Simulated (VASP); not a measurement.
# KI (Fm-3m) in VASP: single point with HSE06

Aim: the single point of KI with HSE06.

Everything below comes from runs of VASP 6.6.1. Logs are shortened: lines on timing, memory, paths and dates and some standing lists are left out, and cuts for length are marked.

**The experiment to reproduce.**

From a printed reference work, monograph, for a bulk crystal of KI: band gap 6.32 eV.

The results are compared with them further down.

## (1) The cell of the first run

It takes space group Fm-3m (No. 225, cubic). Conventional cell: a = 7.182 Å, b = 7.182 Å, c = 7.182 Å, α = 90.00°, β = 90.00°, γ = 90.00°. Within 4.7 Å of K (site symmetry m-3m) lie 6 I at 3.59 Å. I (site symmetry m-3m) has 6 K at 3.59 Å within 4.7 Å.

## (2) Single point, HSE06

POSCAR

```
KI
1.0
    0.0000000000      3.5911013684      3.5911013684
    3.5911013684      0.0000000000      3.5911013684
    3.5911013684      3.5911013684      0.0000000000
K I
1 1
Direct
    0.0000000000      0.0000000000      0.0000000000
    0.5000000000      0.5000000000      0.5000000000
```

INCAR.step1

```
SYSTEM = KI
PREC = Accurate
ENCUT = 400
EDIFF = 1E-5
ISMEAR = 0
SIGMA = 0.01
LREAL = .FALSE.
LASPH = .TRUE.
NELM = 120
ALGO = Normal
ISIF = 2
LWAVE = .TRUE.
LCHARG = .FALSE.
GGA = PE
NBANDS = 15
GGA_COMPAT = .FALSE.
```

INCAR.step2

```
SYSTEM = KI
PREC = Accurate
ENCUT = 400
EDIFF = 1E-6
ISMEAR = 0
SIGMA = 0.01
LREAL = .FALSE.
LASPH = .TRUE.
NELM = 120
ALGO = Normal
ISIF = 2
LWAVE = .FALSE.
LCHARG = .FALSE.
GGA = PE
LHFCALC = .TRUE.
HFSCREEN = 0.2079
PRECFOCK = Normal
ISTART = 1
NBANDS = 15
GGA_COMPAT = .FALSE.
```

KPOINTS

```
regular mesh
0
G
  4 4 4
  0 0 0
```

Potentials or basis: VASP PAW PBE potentials, release 64 (K_sv, I).

Launch:

```sh
$ cat potpaw_PBE.64/K_sv/POTCAR potpaw_PBE.64/I/POTCAR > POTCAR
$ cp INCAR.step1 INCAR
$ mpirun -np 1 vasp_std > vasp.out
$ cp INCAR.step2 INCAR
$ mpirun -np 1 vasp_std > vasp.out
```

OUTCAR:

```text
SYSTEM = KI
   PREC = Accurate
   ENCUT = 400
   EDIFF = 1E-6
   ISMEAR = 0
   LREAL = .FALSE.
   LASPH = .TRUE.
   NELM = 120
   ISIF = 2
   GGA = PE
   LHFCALC = .TRUE.
   HFSCREEN = 0.2079
   PRECFOCK = Normal
   ISTART = 1

 ion  position               nearest neighbor table
   1  0.000  0.000  0.000-   2 3.59   2 3.59   2 3.59   2 3.59   2 3.59   2 3.59
   2  0.500  0.500  0.500-   1 3.59   1 3.59   1 3.59   1 3.59   1 3.59   1 3.59

  LATTYP: Found a face centered cubic cell.
 ALAT       =     7.1822027368

  Lattice vectors:

 A1 = (   0.0000000000,   3.5911013684,   3.5911013684)
 A2 = (   3.5911013684,   0.0000000000,   3.5911013684)
 A3 = (   3.5911013684,   3.5911013684,   0.0000000000)

Analysis of symmetry for initial positions (statically):
=====================================================================
 Subroutine PRICEL returns:
 Original cell was already a primitive cell.

 Routine SETGRP: Setting up the symmetry group for a
 face centered cubic supercell.

 Subroutine GETGRP returns: Found 48 space group operations
 (whereof 48 operations were pure point group operations)
 out of a pool of 48 trial point group operations.

The static configuration has the point symmetry O_h .

Analysis of symmetry for dynamics (positions and initial velocities):
=====================================================================
 Subroutine PRICEL returns:
 Original cell was already a primitive cell.

 Routine SETGRP: Setting up the symmetry group for a
 face centered cubic supercell.

 Subroutine GETGRP returns: Found 48 space group operations
 (whereof 48 operations were pure point group operations)
 out of a pool of 48 trial point group operations.

The dynamic configuration has the point symmetry O_h .

 Subroutine INISYM returns: Found 48 space group operations
 (whereof 48 operations are pure point group operations),
 and found     1 'primitive' translations

----------------------------------------------------------------------------------------

                                     Primitive cell

  volume of cell :      92.6218

  direct lattice vectors                    reciprocal lattice vectors
     0.000000000  3.591101368  3.591101368    -0.139233051  0.139233051  0.139233051
     3.591101368  0.000000000  3.591101368     0.139233051 -0.139233051  0.139233051
     3.591101368  3.591101368  0.000000000     0.139233051  0.139233051 -0.139233051

  length of vectors
     5.078584259  5.078584259  5.078584259     0.241158718  0.241158718  0.241158718

  position of ions in fractional coordinates (direct lattice)
     0.000000000  0.000000000  0.000000000
     0.500000000  0.500000000  0.500000000

  ion indices of the primitive-cell ions
   primitive index   ion index
                 1           1
                 2           2

----------------------------------------------------------------------------------------

 KPOINTS: regular mesh

Automatic generation of k-mesh.
 Grid dimensions read from file:
 generate k-points for:    4    4    4

 Generating k-lattice:

  Cartesian coordinates                     Fractional coordinates (reciprocal lattice)
    -0.034808263  0.034808263  0.034808263     0.250000000  0.000000000  0.000000000
     0.034808263 -0.034808263  0.034808263     0.000000000  0.250000000  0.000000000
     0.034808263  0.034808263 -0.034808263     0.000000000  0.000000000  0.250000000

  Length of vectors
     0.060289680  0.060289680  0.060289680

  Shift w.r.t. Gamma in fractional coordinates (k-lattice)
     0.000000000  0.000000000  0.000000000

 Subroutine IBZKPT returns following result:
 ===========================================

 Found      8 irreducible k-points:

 Following reciprocal coordinates:
            Coordinates               Weight
  0.000000  0.000000  0.000000      1.000000
  0.250000  0.000000  0.000000      8.000000
  0.500000  0.000000  0.000000      4.000000
  0.250000  0.250000  0.000000      6.000000
  0.500000  0.250000  0.000000     24.000000
 -0.250000  0.250000  0.000000     12.000000
  0.500000  0.500000  0.000000      3.000000
 -0.250000  0.500000  0.250000      6.000000
   k-points           NKPTS =      8   k-points in BZ     NKDIM =     64   number of bands    NBANDS=     15
   number of dos      NEDOS =    301   number of ions     NIONS =      2
   total plane-waves  NPLWV =  46656
   dimension x,y,z NGX =    36 NGY =   36 NGZ =   36
   dimension x,y,z NGXF=    72 NGYF=   72 NGZF=   72
   ions per type =               1   1
   NGX,Y,Z   is equivalent  to a cutoff of  11.78, 11.78, 11.78 a.u.
   NGXF,Y,Z  is equivalent  to a cutoff of  23.57, 23.57, 23.57 a.u.
 SYSTEM =  KI
   PREC   = accura    normal or accurate (medium, high low for compatibility)
   ISTART =      1    job   : 0-new  1-cont  2-samecut
   ICHARG =      0    charge: 1-file 2-atom 10-const
   ISPIN  =      1    spin polarized calculation?
   LNONCOLLINEAR =      F non collinear calculations
   LSORBIT =      F    spin-orbit coupling
   LASPH  =      T    aspherical Exc in radial PAW
   ENCUT  =  400.0 eV  29.40 Ry    5.42 a.u.   8.28  8.28  8.28*2*pi/ulx,y,z
   NELM   =    120;   NELMIN=  2; NELMDL=  0     # of ELM steps
   EDIFF  = 0.1E-05   stopping-criterion for ELM
   LREAL  =      F    real-space projection
   EDIFFG = 0.1E-04   stopping-criterion for IOM
   NSW    =      0    number of steps for IOM
   IBRION =     -1    ionic relax: 0-MD 1-quasi-New 2-CG
   NFREE  =      0    steps in history (QN), initial steepest desc. (CG)
   ISIF   =      2    stress and relaxation
   ISYM   =      3    0-nonsym 1-usesym 2-fastsym
   POTIM  = 0.5000    time-step for ionic-motion
   TEBEG  =    0.0;   TEEND  =   0.0 temperature during run
   PSTRESS=    0.0 pullay stress
   NELECT =      16.0000    total number of electrons
   NUPDOWN=      -1.0000    fix difference up-down
   EMIN   =  10.00;   EMAX   =-10.00  energy-range for DOS
   EFERMI =   0.00;   METHOD = LEGACY
   ISMEAR =     0;   SIGMA  =   0.01  broadening in eV -4-tet -1-fermi 0-gaus
   EFERMI_NEDOS =   21; number of points for ismear=-14 and -15
   IALGO  =     38    algorithm
   IMIX   =      1    mixing-type and parameters
     AMIX     =   0.40;   BMIX     =  1.00
     AMIX_MAG =   1.60;   BMIX_MAG =  1.00
  volume/ion in A,a.u.               =      46.31       312.52
  Fermi-wavevector in a.u.,A,eV,Ry     =   0.911753  1.722963 11.310433  0.831293
  Thomas-Fermi vector in A             =   2.036069
   LORBIT       =      0    0 simple, 1 ext, 2 COOP (PROOUT), +10 PAW based schemes
   GGA     = PE    functional components
   LHFCALC =     T    Hartree Fock is set to
   PRECFOCK=normal    Normal, Fast or Accurate (Low or Medium for compatibility)
   ENCUT4O =  -1.0   cutoff for four orbital integrals eV
   NKREDX  =     1    reduce k-point grid by
   NKREDY  =     1    reduce k-point grid by
   NKREDZ  =     1    reduce k-point grid by
   AEXX    =    0.2500 exact exchange contribution
   HFSCREEN=    0.2079 screening length (either q_TF or 0.3 A-1)
   HFSCREENC=   0.2079 screening length for correlation (either q_TF or 0.3 A-1)
   ENCUTFOCK=  -1.0 apply spherical cutoff to Coloumb kernel
   IVDW    =     0    specifies the selected vdW correction
   LEPSILON=     F    determine dielectric tensor
   LRPA    =     F    only Hartree local field effects (RPA)
 non-spin polarized calculation
 Gauss-broadening in eV      SIGMA  =   0.01
  energy-cutoff  :      400.00
  volume of cell :       92.62
 maximum number of plane-waves:      1700
 NGX is ok and might be reduce to    36

 number of electron      16.0000004 magnetization

 Free energy of the ion-electron system (eV)
  ---------------------------------------------------
  ext. energy  EPLUGINS =         0.00000000
  ---------------------------------------------------
  free energy    TOTEN  =        -6.40305102 eV

  energy without entropy =       -6.40305102  energy(sigma->0) =       -6.40305102

 E-fermi :  -1.2552     XC(G=0):  -5.8911

 val. band max:       -1.3885161963   @ k =   0.0000   0.0000   0.0000
 cond. band min:       3.4459050675   @ k =   0.0000   0.0000   0.0000
 fundamental gap:      4.8344212637
 Fermi energy:        -1.2551980853

 k-point     1 :       0.0000    0.0000    0.0000
  band No.  band energies     occupation
      1     -32.3069      2.00000
      2     -14.4334      2.00000
      3     -14.4334      2.00000
      4     -14.4334      2.00000
      5     -12.7036      2.00000
      6      -1.3885      2.00000
      7      -1.3885      2.00000
      8      -1.3885      2.00000
      9       3.4459      0.00000
     10       6.2638      0.00000
     11       6.2638      0.00000
     12       6.2638      0.00000
     13       7.0685      0.00000
     14       7.0685      0.00000
     15       9.3378      0.00000

 k-point     2 :       0.2500    0.0000    0.0000
  band No.  band energies     occupation
      1     -32.3061      2.00000
      2     -14.4971      2.00000
      3     -14.4339      2.00000
      4     -14.4339      2.00000
      5     -12.5755      2.00000
      6      -2.1061      2.00000
      7      -1.5480      2.00000
      8      -1.5480      2.00000
      9       4.5377      0.00000
     10       6.2236      0.00000
     11       6.8711      0.00000
     12       6.8711      0.00000
     13       7.7224      0.00000
     14       7.7224      0.00000
     15      10.0551      0.00000
[... 77 lines left out ...]
      3     -14.4487      2.00000
      4     -14.4487      2.00000
      5     -12.5589      2.00000
      6      -2.3759      2.00000
      7      -1.7537      2.00000
      8      -1.7537      2.00000
      9       4.6204      0.00000
     10       5.3269      0.00000
     11       8.0246      0.00000
     12       8.2639      0.00000
     13       8.6059      0.00000
     14       9.6528      0.00000
     15       9.6528      0.00000

 k-point     8 :      -0.2500    0.5000    0.2500
  band No.  band energies     occupation
      1     -32.3047      2.00000
      2     -14.4739      2.00000
      3     -14.4598      2.00000
      4     -14.4598      2.00000
      5     -12.5101      2.00000
      6      -2.1016      2.00000
      7      -2.1016      2.00000
      8      -1.9556      2.00000
      9       6.1153      0.00000
     10       6.1153      0.00000
     11       6.2307      0.00000
     12       7.8337      0.00000
     13       8.6325      0.00000
     14       9.6992      0.00000
     15       9.9965      0.00000

------------------------ aborting loop because EDIFF is reached ----------------------------------------

  FORCE on cell =-STRESS in cart. coord.  units (eV):
  Direction    XX          YY          ZZ          XY          YZ          ZX
  --------------------------------------------------------------------------------------
  -------------------------------------------------------------------------------------
  Total       -0.0895364     -0.0895364     -0.0895364      0.0000000      0.0000000      0.0000000
  in kB       -1.5488074     -1.5488074     -1.5488074      0.0000000      0.0000000      0.0000000
  external PRESSURE =      -1.5488074 kB  Pullay stress =       0.0000000 kB

 VOLUME and BASIS-vectors are now :
 -----------------------------------------------------------------------------
  energy-cutoff  :      400.00
  volume of cell :       92.62
      direct lattice vectors                 reciprocal lattice vectors
     0.000000000  3.591101368  3.591101368    -0.139233051  0.139233051  0.139233051
     3.591101368  0.000000000  3.591101368     0.139233051 -0.139233051  0.139233051
     3.591101368  3.591101368  0.000000000     0.139233051  0.139233051 -0.139233051

 POSITION                                       TOTAL-FORCE (eV/Angst)
 -----------------------------------------------------------------------------------
      0.00000      0.00000      0.00000        -0.000000     -0.000000      0.000000
      3.59110      3.59110      3.59110         0.000000      0.000000     -0.000000
 -----------------------------------------------------------------------------------
    total drift:                               -0.000001     -0.000001     -0.000001

  FREE ENERGIE OF THE ION-ELECTRON SYSTEM (eV)
  ---------------------------------------------------
  free  energy   TOTEN  =        -6.4030510248 eV

  energy  without entropy=       -6.4030510248  energy(sigma->0) =       -6.40305102
```

It took 7.5 min on 1 thread of Intel Xeon 8481C, shared host; peak memory 0.32 GiB.

Results:

- Free energy: -6.4031 eV
- Pressure: -0.2 GPa
- Band gap on the k mesh: 4.83 eV

Caveat: the PAW data sets were made with another functional, which shifts forces and pressure a little; spin-orbit coupling is left out, which moves the levels of the heavy elements.

## (3) Against experiment

Step 2. Measured gap of KI: 6.32 eV (a printed reference work, monograph). This calculation gives 4.83 eV (-1.49 eV). Spin-orbit coupling on I is left out. The value is that of HSE06, without temperature or zero-point motion.
